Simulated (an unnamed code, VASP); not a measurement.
## One calculation of BaZrO3, two programs

```
CELL_PARAMETERS angstrom
4.14322 0.00000 0.00000
0.00000 4.14322 0.00000
0.00000 0.00000 4.20029
ATOMIC_POSITIONS crystal
Ba 0.00000 0.00000 0.00000
Zr 0.50000 0.50000 0.50000
O 0.50000 0.50000 0.00000
O 0.50000 0.00000 0.50000
O 0.00000 0.50000 0.50000
```

The cell was built by a generator and isn't the measured one.

Alike in both runs: functional PBEsol; k mesh 6 × 6 × 6; occupations gaussian, width 0.02 eV; no spin polarisation.

The unnamed code relaxed the structure, and its values are those at the end. VASP's run is a single point on that final structure, the one shown.

```csv
,VASP,unnamed code
version,VASP 6.6.1,unnamed code
potentials or method,"VASP PAW PBE potentials, release 64 (Ba_sv, Zr_sv, O)","scalar-relativistic, plane waves, PAW"
plane-wave cutoff (eV),520,420
valence electrons in the cell,40,40
```

```csv
,VASP,unnamed code,unnamed code less VASP
gap on the k mesh at the Fermi level (eV),3.11,3.16,+0.052
least direct gap on the mesh (eV),3.31,3.34,+0.025
pressure (GPa),3.5,2.3,-1.24
```

The functional is the same, so the differences come from potentials, cutoffs and numerics.

Caveats: the PAW data sets were made with another functional, which shifts forces and pressure a little (VASP); spin-orbit coupling is left out, which moves the levels of the heavy elements. A k mesh can miss the band edges.

How long it took:

- unnamed code: 13 s of wall time on 4 threads of an Intel Xeon at 2.7 GHz, started by `dft run input.yaml --threads 4 --pin off --max-ram 8192MiB --backend cpu --events-out ev --progress --plain --runs-dir out`.

Each time is that of a single run on a host shared with other jobs, which can slow it. The unnamed code's time covers its whole relaxation, of 6 steps. The unnamed code was a development build. These times show the scale of the cost.
